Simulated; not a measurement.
A relaxation computed with an electronic-structure code, from input to last step.

```yaml
crystal:
  lattice:
    - [3.9575326199, 0.0, 0.0]
    - [-1.97876631, 3.4273237852, 0.0]
    - [0.0, 0.0, 4.2730833936]
  atoms:
    - { symbol: V, position: [0.0, 0.0, 0.0], spin: 3.46 }
    - { symbol: Se, position: [0.3333333333, 0.6666666667, 0.5] }
    - { symbol: Se, position: [0.6666666667, 0.3333333333, 0.5] }
basis:
  ecutwfc: 420
kpoints:
  mp_grid: { grid: [6, 6, 4] }
hamiltonian:
  xc: pbe
scf:
  occupations: { method: gaussian, width: 0.1 }
  lower_state_search: "off"
output:
  forces: true
  stress: true
  eigenvalues: true
  populations: true
magnetization:
  spin_polarized: true
relax:
  adjacent_minimum: "off"
  f_tol: 0.04
  max_steps: 70
  cell: { stress_tol: 0.4 }
```

```bash
dft run input.yaml --threads 1 --pin off --max-ram 2560MiB --backend cpu --events-out ev --progress --plain --runs-dir out
```

Computed with DFT PBE, scalar-relativistic, plane waves, PAW.

Of 14 frames 9 are shown, positions in Å and forces in eV/Å; the SCF threshold varies from step to step. Steps run on the plane waves of an earlier cell, with a Pulay correction in the pressure. The basis is chosen afresh for the last frame, the zero of the energies, and at times for earlier ones too; energy and pressure step there, also at an unchanged geometry. Here that happened at step 11 (-13 meV/atom, 1.2 GPa); the frames before carry an error of that size. The mark taken_back stands on steps that the optimiser undid.

```xyz
3
Lattice="3.9575 0.0000 0.0000 -1.9788 3.4273 0.0000 0.0000 0.0000 4.2731" Properties=species:S:1:pos:R:3:forces:R:3 pbc="T T T" step=1 free_energy_over_end_meV_per_atom=1064.26 pressure_GPa=23.17
V     0.0000    0.0000    0.0000    0.0000    0.0000    0.0000
Se    0.0000    2.2849    2.1365    0.0000    0.0000    0.0000
Se    1.9788    1.1424    2.1365    0.0000    0.0000    0.0000
3
Lattice="4.1504 0.0000 0.0000 -2.0752 3.5944 0.0000 0.0000 0.0000 4.1893" Properties=species:S:1:pos:R:3:forces:R:3 pbc="T T T" step=2 free_energy_over_end_meV_per_atom=674.53 pressure_GPa=11.69
V     0.0000    0.0000    0.0000    0.0000    0.0000    0.0000
Se    0.0000    2.3963    2.0947    0.0000    0.0000    0.0000
Se    2.0752    1.1981    2.0947    0.0000    0.0000    0.0000
3
Lattice="4.4456 0.0000 0.0000 -2.2228 3.8500 0.0000 0.0000 0.0000 3.7723" Properties=species:S:1:pos:R:3:forces:R:3 pbc="T T T" step=4 free_energy_over_end_meV_per_atom=221.92 pressure_GPa=1.12
V     0.0000    0.0000    0.0000    0.0000    0.0000    0.0000
Se    0.0000    2.5667    1.8861    0.0000    0.0000    0.0000
Se    2.2228    1.2833    1.8861    0.0000    0.0000    0.0000
3
Lattice="4.5191 0.0000 0.0000 -2.2596 3.9137 0.0000 0.0000 0.0000 3.5639" Properties=species:S:1:pos:R:3:forces:R:3 pbc="T T T" step=5 free_energy_over_end_meV_per_atom=127.39 pressure_GPa=-0.41
V     0.0000    0.0000    0.0000    0.0000    0.0000    0.0000
Se    0.0000    2.6091    1.7819    0.0000    0.0000    0.0000
Se    2.2596    1.3046    1.7819    0.0000    0.0000    0.0000
3
Lattice="4.6049 0.0000 0.0000 -2.3024 3.9879 0.0000 0.0000 0.0000 3.1493" Properties=species:S:1:pos:R:3:forces:R:3 pbc="T T T" step=7 free_energy_over_end_meV_per_atom=19.34 pressure_GPa=0.27
V     0.0000    0.0000    0.0000    0.0000    0.0000    0.0000
Se    0.0000    2.6586    1.5746    0.0000    0.0000    0.0000
Se    2.3024    1.3293    1.5746    0.0000    0.0000    0.0000
3
Lattice="4.6430 0.0000 0.0000 -2.3215 4.0210 0.0000 0.0000 0.0000 3.0048" Properties=species:S:1:pos:R:3:forces:R:3 pbc="T T T" step=8 free_energy_over_end_meV_per_atom=21.08 pressure_GPa=2.23 taken_back
V     0.0000    0.0000    0.0000    0.0000    0.0000    0.0000
Se    0.0000    2.6807    1.5024    0.0000    0.0000    0.0000
Se    2.3215    1.3403    1.5024    0.0000    0.0000    0.0000
3
Lattice="4.6458 0.0000 0.0000 -2.3229 4.0234 0.0000 0.0000 0.0000 3.0859" Properties=species:S:1:pos:R:3:forces:R:3 pbc="T T T" step=10 free_energy_over_end_meV_per_atom=14.89 pressure_GPa=-0.03
V     0.0000    0.0000    0.0000    0.0000    0.0000    0.0000
Se    0.0000    2.6822    1.5429    0.0000    0.0000    0.0000
Se    2.3229    1.3411    1.5429    0.0000    0.0000    0.0000
3
Lattice="4.6458 0.0000 0.0000 -2.3229 4.0234 0.0000 0.0000 0.0000 3.0859" Properties=species:S:1:pos:R:3:forces:R:3 pbc="T T T" step=11 free_energy_over_end_meV_per_atom=1.76 pressure_GPa=1.15
V     0.0000    0.0000    0.0000    0.0000    0.0000    0.0000
Se    0.0000    2.6822    1.5429    0.0000    0.0000    0.0000
Se    2.3229    1.3411    1.5429    0.0000    0.0000    0.0000
3
Lattice="4.6835 0.0000 0.0000 -2.3417 4.0560 0.0000 0.0000 0.0000 3.0733" Properties=species:S:1:pos:R:3:forces:R:3 pbc="T T T" step=14 free_energy_over_end_meV_per_atom=0.00 pressure_GPa=0.13
V     0.0000    0.0000    0.0000    0.0000    0.0000    0.0000
Se    0.0000    2.7040    1.5366    0.0000    0.0000    0.0000
Se    2.3417    1.3520    1.5366    0.0000    0.0000    0.0000
```

The start puts this composition into another compound's structure type, which needn't suit it. At the end the space group is P6/mmm (tolerance 0.05 Å).

It took 49 s on 1 thread of AMD EPYC 7B13 (Zen 3) (shared host), peak memory 0.43 GiB.

The k mesh is coarse. The cell holds one magnetic atom, so it can only be ferromagnetic; an antiferromagnetic order may lie lower.